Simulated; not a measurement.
Notes on BiIO

```yaml
crystal:
  lattice:
    - [4.16563, 0.00000, 0.00000]
    - [0.00000, 4.16563, 0.00000]
    - [0.00000, 0.00000, 8.61818]
  atoms:
    - { symbol: Bi, position: [0.00000, 0.50000, 0.15300] }
    - { symbol: Bi, position: [0.50000, 0.00000, 0.84700] }
    - { symbol: O, position: [0.00000, 0.00000, 0.00000] }
    - { symbol: O, position: [0.50000, 0.50000, 0.00000] }
    - { symbol: I, position: [0.00000, 0.50000, 0.65000] }
    - { symbol: I, position: [0.50000, 0.00000, 0.35000] }
```

Single point with PBE, spin-orbit coupling. Cutoff 420 eV, PAW datasets, 6×6×3 Γ-centred k mesh, fermi-dirac filling (width 0.0223 eV).

The state carries no moments; the state need not be the lowest.

Question: How is the charge shared?

Answer: Bader charges in e: Bi +1.55, I -0.46, O -1.09. In the mean Bi gives up most and O takes most.

Question: Which orbitals make up the band edges?

Answer: Within 0.7 eV of the edges, the states project mainly on I p (77 %) and O p (15 %) below the gap and on Bi p (63 %), I p (15 %) and O p (12 %) above it.

Question: Which atom feels the largest force, and which way?

Answer: The largest is on Bi1 (and as large on other atoms): 1.50 eV/Å, components (0.00, 0.00, -1.50). It makes 58° with the line to a nearest neighbour, O3 at 2.47 Å.

Question: What does the stress say?

Answer: The pressure is -3.3 GPa (compression positive), so with the atoms held at these fractions the cell would first shrink; the forces are large, so a full relaxation may end otherwise. The principal stresses -4.0, -4.0, -1.8 GPa differ, so its shape would change too.

Question: What is the formation energy?

Answer: -0.73 eV an atom against the elements' usual phases (free molecules for gases, crystals otherwise, with no correction for O₂ or N₂), so it is bound against them; other compounds may still compete. Relaxing would lower it.

Question: What is the band gap?

Answer: The gap is 1.04 eV, indirect (the least direct gap found is 1.06 eV).

Origin: a known structure type with other elements, at an estimated volume, so it need not be a known compound. Caveats: atoms or cell far from equilibrium.

Cost: 69 s on 2 threads of Intel(R) Xeon(R) 6975P-C (Granite Rapids), on a shared host, peak memory 1.5 GiB (start from a saved density). The time holds forces, stress, Bader, DOS, bands, ELF.
